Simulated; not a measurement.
# TiP (F-43m): notebook

The runs below take TiP through band structure, with LDA+U.

Everything below comes from runs of the program. Logs are shortened: lines on timing, memory, paths and dates and some standing lists are left out, and cuts for length are marked.

## 1. The crystal as given

It takes space group F-43m (No. 216, cubic). Conventional cell: a = 5.551 Å, b = 5.551 Å, c = 5.551 Å, α = 90.00°, β = 90.00°, γ = 90.00°. Ti (site symmetry -43m) has 4 P at 2.40 Å as nearest neighbours. P (site symmetry -43m) has 4 Ti at 2.40 Å as nearest neighbours.

The cell was built by a generator and needn't be a form met in nature.

## 2. Band structure, LDA+U

The input, input.yaml:

```yaml
crystal:
  lattice:
    - [0.0, 2.7753, 2.7753]
    - [2.7753, 0.0, 2.7753]
    - [2.7753, 2.7753, 0.0]
  atoms:
    - { symbol: Ti, position: [0.5, 0.5, 0.5] }
    - { symbol: P, position: [0.25, 0.25, 0.25] }
hamiltonian:
  xc: lda
  pseudopotentials: { kind: paw }
  hubbard: { sites: [{ species: Ti, l: d, u_eff: 3.0 }] }
kpoints:
  mp_grid: { grid: [8, 8, 8] }
  band_path:
    path:
      - [[0.0, 0.0, 0.0], [0.5, 0.0, 0.5], [0.5, 0.25, 0.75], [0.375, 0.375, 0.75], [0.0, 0.0, 0.0], [0.5, 0.5, 0.5], [0.625, 0.25, 0.625], [0.5, 0.25, 0.75], [0.5, 0.5, 0.5], [0.375, 0.375, 0.75]]
      - [[0.625, 0.25, 0.625], [0.5, 0.0, 0.5]]
    npoints: 14
scf:
  occupations: { method: fermi_dirac, width: 0.05 }
  n_extra_bands: 6
output:
  forces: true
  stress: true
  eigenvalues: true
  fatbands: false
```

Potentials or basis: built-in PAW.

Launch:

```bash
> dft run input.yaml --threads 2 --pin off --max-ram 5632MiB --backend cpu --events-out ev --progress --plain --runs-dir out
```

Output:

```text
Warning: RAYON_NUM_THREADS=2 ignored (pool sized by the plan → 2); use --threads N
Ti: projections on atomic orbitals take those of the free atom [Ne] 3s2 3p6 3d2 4s2, of charge +0.00 (hamiltonian.pseudopotentials.projection_atoms); the dataset's partial waves leave at most 4.1e-7 of an orbital's norm unspanned inside its sphere
P: projections on atomic orbitals take those of the free atom [Ne] 3s2 3p3, of charge +0.00 (hamiltonian.pseudopotentials.projection_atoms); the dataset's partial waves leave at most 1.0e-7 of an orbital's norm unspanned inside its sphere
scf.n_extra_bands = 6 over 9 filled bands (N_el = 17.0): the run solves 15 bands
Engine: dft, x86_64-unknown-linux-gnu
Pseudopotentials: kind: paw
Pseudopotential: Ti, paw, valence charge 12, recommended cutoff 420 eV (normal), Ti.paw
Pseudopotential: P, paw, valence charge 5, recommended cutoff 420 eV (normal), P.paw
Functional definition: SPW92
  exchange = slater_x
  correlation = pw_c
Crystal: 2 atoms, lattice volume = 42.752 Å³
Basis set: ecut = 420 eV, 869 PW (Γ)
Bands: 15, of which v1, the nominal top of the filled ones, is band 9 counted from 1 (8 counted from 0)
Symmetry: 24 space group operations
Space group: F-43m (ITA 216), of the structure as read, at distance tolerance 3.5e-5 Å
k-points: 29 of 512 (time reversal used)
Non-local potential: Ti, projectors of the file, l = 0: 3, l = 1: 2, l = 2: 3, l = 3: 1
Non-local potential: P, projectors of the file, l = 0: 2, l = 1: 2, l = 2: 2
PAW form: soft (Blöchl's): semilocal exchange-correlation on the pseudo side does not see the compensation charge
PAW frozen core: Ti, regenerated for the run's functional, and the local potential with it (the file was generated under x = pbe(κ = 0.804, μ = 0.2195149727645171), c = pbe(β = 0.06672455060314922))
PAW frozen core: P, regenerated for the run's functional, and the local potential with it (the file was generated under x = pbe(κ = 0.804, μ = 0.2195149727645171), c = pbe(β = 0.06672455060314922))
PAW one-centre angular grid: Ti, 590 points (default); XC on 64 Gauss nodes
PAW one-centre angular grid: P, 110 points (default); XC on 64 Gauss nodes
Initial density: superposition of atomic densities (chi_scale 0.1, normalization cell, long waves kept (reshape's long-wave potential 0.00 eV rms))
Initial wavefunctions: pseudopotential atomic-orbital guess
Functional: x = slater, c = lda
SCF iter   1: F=—  HF=-3174.580468 eV  |F-HF|=—  |Δ(HF+E_count)|=         —  Δρ=5.76e-2  dr2=1.92e0  ethr=3.10e-3  ⟨swp⟩=5.9  Hψ=2488  notcnv=0
preconditioner: auto → Kerker (q_TF=auto, 2.340 Å⁻¹)  [metal: Δε(μ)=0.062 eV  Ē_g=7.927 eV  σ=0.050 eV  W_gap=0.29  n_scr=14 (ndim 8)  ℏωp=17.0 eV  f_vac=0.000  D(μ)=1.97/eV (n_scr^D=14)]
SCF iter   2: F=—  HF=-3174.304318 eV  |F-HF|=—  |Δ(HF+E_count)|=   2.76e-1  Δρ=2.81e-2  dr2=2.98e-1  ethr=3.10e-3  ⟨swp⟩=3.4  Hψ=1079  notcnv=0  defer=11
SCF iter   3: F=—  HF=-3174.334599 eV  |F-HF|=—  |Δ(HF+E_count)|=   3.03e-2  Δρ=1.58e-2  dr2=9.89e-2  ethr=1.75e-3  ⟨swp⟩=2.8  Hψ=690  notcnv=0  defer=11
SCF iter   4: F=—  HF=-3174.346732 eV  |F-HF|=—  |Δ(HF+E_count)|=   1.21e-2  Δρ=3.02e-3  dr2=7.31e-3  ethr=5.82e-4  ⟨swp⟩=2.8  Hψ=720  notcnv=0  defer=11
SCF iter   5: F=—  HF=-3174.345895 eV  |F-HF|=—  |Δ(HF+E_count)|=   8.37e-4  Δρ=1.91e-3  dr2=1.78e-3  ethr=4.30e-5  ⟨swp⟩=2.4  Hψ=734  notcnv=0  defer=11
SCF iter   6: F=—  HF=-3174.345773 eV  |F-HF|=—  |Δ(HF+E_count)|=   1.22e-4  Δρ=3.55e-4  dr2=1.02e-4  ethr=1.05e-5  ⟨swp⟩=2.4  Hψ=656  notcnv=0  defer=11
SCF iter   7: F=—  HF=-3174.345769 eV  |F-HF|=—  |Δ(HF+E_count)|=   3.52e-6  Δρ=1.95e-4  dr2=2.84e-5  ethr=5.98e-7  ⟨swp⟩=2.3  Hψ=565  notcnv=0  defer=11
SCF iter   8: F=—  HF=-3174.345761 eV  |F-HF|=—  |Δ(HF+E_count)|=   8.01e-6  Δρ=1.98e-5  dr2=2.87e-7  ethr=1.67e-7  ⟨swp⟩=1.4  Hψ=448  notcnv=0  defer=11
SCF iter   9: F=-3174.345761 eV  HF=-3174.345761 eV  |F-HF|=2.58e-9  |Δ(HF+E_count)|=   6.27e-8  Δρ=5.03e-6  dr2=2.00e-8  ethr=5.88e-10  ⟨swp⟩=8.6  Hψ=2030  notcnv=0
SCF 1 converged in 9 iterations: F = -3174.345761 eV  dr2 = 2.00e-8
NSCF: frozen V_eff on 142 k-points
SCF converged after 9 iterations
Free energy (F): -3174.345761 eV
Harris-Foulkes:  -3174.345761 eV  (|F-HF|=2.58e-9)
Internal energy: -3174.340467 eV  (E = F + TS)
E sigma→0 (E₀):  -3174.343114 eV
Entropy (-TS):   -0.005294 eV (-2.647 meV/atom)
Fermi energy:    8.107356 eV
--- Per-component energies (eV) ---
  E_band       = -221.712735
  E_kinetic    = 341.377490
  E_local      = -1229.779630  (includes V_loc(G=0)·N_el)
  E_nonlocal   = 47.315405
  E_hartree    = 489.344574
  E_xc         = -157.284949
  E_vxc        = -181.732060  (∫ρ·V_xc dr)
  E_hubbard    = 2.702461  (on-site DFT+U / exact-exchange correction)
  E_vhub       = 1.349546  (the Hubbard potential's part of the band-sum identity)
  E_paw        = -1538.567238  (= ΣΔE_a)
  E_vpaw       = -178.932224  (= ΣTr[D̂ρ^β])
  E_aug_tail   = 0.000101  (compensation charges beyond the density's cutoff)
  E_ewald      = -1129.891983
  E_core_change = 0.443302  (= ΣΔE_core)
  E_smearing   = -0.005294  (= −TS)
  E_closure    = 0.000000  (closes the sum)
  Σ components = -3174.345761   (vs F -3174.345761, Δ=0.00e0)
--- Forces (eV/Å), atoms counted from 1 ---
  atom   1  Ti    -0.00000000     0.00000000    -0.00000000
  atom   2  P     -0.00000000     0.00000000     0.00000000
  max |Σ_I F_I| component: 2.50e-16 eV/Å
--- Stress (GPa, compression-positive) ---
       -2.533797       0.000000      -0.000000
        0.000000      -2.533797       0.000000
       -0.000000      -0.000000      -2.533797
  P = ⅓ Tr σ = -2.5338 GPa (-25.338 kbar)
--- Band table (eV; the first three rows and the last of 29) ---
  k-point 0: bands = ["-49.5101", "-26.0475", "-26.0475", "-26.0475", "-3.1930", "5.2152", "5.2152", "5.2152", "9.0234", "9.0234", "11.2981", "12.5911", "12.5911", "12.5911", "15.1365"]
  k-point 1: bands = ["-49.5098", "-26.0532", "-26.0484", "-26.0484", "-3.0481", "4.9400", "5.2754", "5.2754", "8.9618", "8.9618", "11.2991", "12.3242", "12.3921", "12.3921", "15.1072"]
  k-point 2: bands = ["-49.5088", "-26.0668", "-26.0504", "-26.0504", "-2.6674", "4.3548", "5.4146", "5.4146", "8.8981", "8.8981", "10.1847", "11.8673", "11.8673", "12.8615", "15.2106"]
  k-point 28: bands = ["-49.5069", "-26.0775", "-26.0694", "-26.0617", "-1.6319", "4.4943", "4.8164", "5.8277", "7.2207", "8.3538", "9.4357", "9.5888", "10.6507", "14.7597", "16.2628"]
Occupation matrices written to <dir>
```

It took 1.1 s on 2 threads of AMD EPYC 9R45 (Zen 5), shared host; peak memory 0.38 GiB.

What came out:

- Free energy: -3174.3458 eV
- Pressure: -2.5 GPa
- Band gap on the k mesh: none (metal or under the smearing width)

Levels at the corners of the path, in eV from the Fermi level:
| point | band 7 | band 8 | band 9 | band 10 | band 11 | band 12 |
| --- | --- | --- | --- | --- | --- | --- |
| Γ | -2.89 | -2.89 | 0.92 | 0.92 | 3.19 | 4.48 |
| X | -2.13 | -2.13 | -0.89 | 1.12 | 1.12 | 1.24 |
| W | -3.29 | -2.28 | -0.89 | 0.25 | 1.33 | 1.48 |
| K | -3.03 | -2.20 | -0.74 | 0.75 | 0.82 | 1.92 |
| Γ | -2.89 | -2.89 | 0.92 | 0.92 | 3.19 | 4.48 |
| L | -2.52 | -2.52 | 0.57 | 1.02 | 1.02 | 2.75 |
| U | -3.03 | -2.20 | -0.74 | 0.75 | 0.82 | 1.92 |
| W | -3.29 | -2.28 | -0.89 | 0.25 | 1.33 | 1.48 |
| L | -2.52 | -2.52 | 0.57 | 1.02 | 1.02 | 2.75 |
| K | -3.03 | -2.20 | -0.74 | 0.75 | 0.82 | 1.92 |
| U | -3.03 | -2.20 | -0.74 | 0.75 | 0.82 | 1.92 |
| X | -2.13 | -2.13 | -0.89 | 1.12 | 1.12 | 1.24 |

Eigenvalues of the final occupation matrices:
```
  site  spin  trace               eigenvalues
site 1     1   1.35  0.11 0.11 0.38 0.38 0.38
```

Caveat: U without spin polarisation on a metal has little footing; the PAW data sets come from PBE, with cores solved anew for the run's functional, which leaves a small shift of forces and pressure; the U is typed as a test and isn't derived for this compound.

## 3. Band structure, LDA+U

Changes to input.yaml since step 2:

```diff
@@ -11,3 +11,3 @@
   pseudopotentials: { kind: paw }
-  hubbard: { sites: [{ species: Ti, l: d, u_eff: 3.0 }] }
+  hubbard: { sites: [{ species: Ti, l: d, u_eff: 4.0 }] }
 kpoints:
@@ -26,2 +26,2 @@
   eigenvalues: true
-  fatbands: false
+  fatbands: true
```

Potentials or basis: built-in PAW.

Launch:

```bash
> dft run input.yaml --threads 2 --pin off --max-ram 5632MiB --backend cpu --events-out ev --progress --plain --runs-dir out
```

It took 1.4 s on 2 threads of AMD EPYC 9R45 (Zen 5), shared host; peak memory 0.39 GiB.

Results (log left out):

| Property | Result |
| --- | --- |
| Free energy | -3173.4570 eV |
| Pressure | -1.5 GPa |
| Band gap on the k mesh | none (metal or under the smearing width) |

Levels at the corners of the path, in eV from the Fermi level:
```tsv
point	band 5	band 6	band 7	band 8	band 9	band 10	band 11	band 12	band 13	band 14
Γ	-11.42	-3.00	-3.00	-3.00	1.15	1.15	3.05	4.35	4.35	4.35
X	-9.86	-4.49	-2.25	-2.25	-1.00	0.99	0.99	1.37	1.78	5.22
W	-9.84	-3.66	-3.41	-2.41	-0.99	0.19	1.19	1.69	2.62	6.49
K	-9.88	-4.02	-3.16	-2.30	-0.84	0.75	0.76	1.99	2.28	5.54
Γ	-11.42	-3.00	-3.00	-3.00	1.15	1.15	3.05	4.35	4.35	4.35
L	-10.24	-4.65	-2.60	-2.60	0.44	1.17	1.17	2.67	2.67	4.66
U	-9.88	-4.02	-3.16	-2.30	-0.84	0.75	0.76	1.99	2.28	5.54
W	-9.84	-3.66	-3.41	-2.41	-0.99	0.19	1.19	1.69	2.62	6.49
L	-10.24	-4.65	-2.60	-2.60	0.44	1.17	1.17	2.67	2.67	4.66
K	-9.88	-4.02	-3.16	-2.30	-0.84	0.75	0.76	1.99	2.28	5.54
U	-9.88	-4.02	-3.16	-2.30	-0.84	0.75	0.76	1.99	2.28	5.54
X	-9.86	-4.49	-2.25	-2.25	-1.00	0.99	0.99	1.37	1.78	5.22
```

Eigenvalues of the final occupation matrices:
| site | spin | trace | eigenvalues |
| --- | --- | --- | --- |
| site 1 | 1 | 1.33 | 0.09 0.09 0.38 0.38 0.38 |

Caveat: U without spin polarisation on a metal has little footing; the PAW data sets come from PBE, with cores solved anew for the run's functional, which leaves a small shift of forces and pressure; the U is typed as a test and isn't derived for this compound.
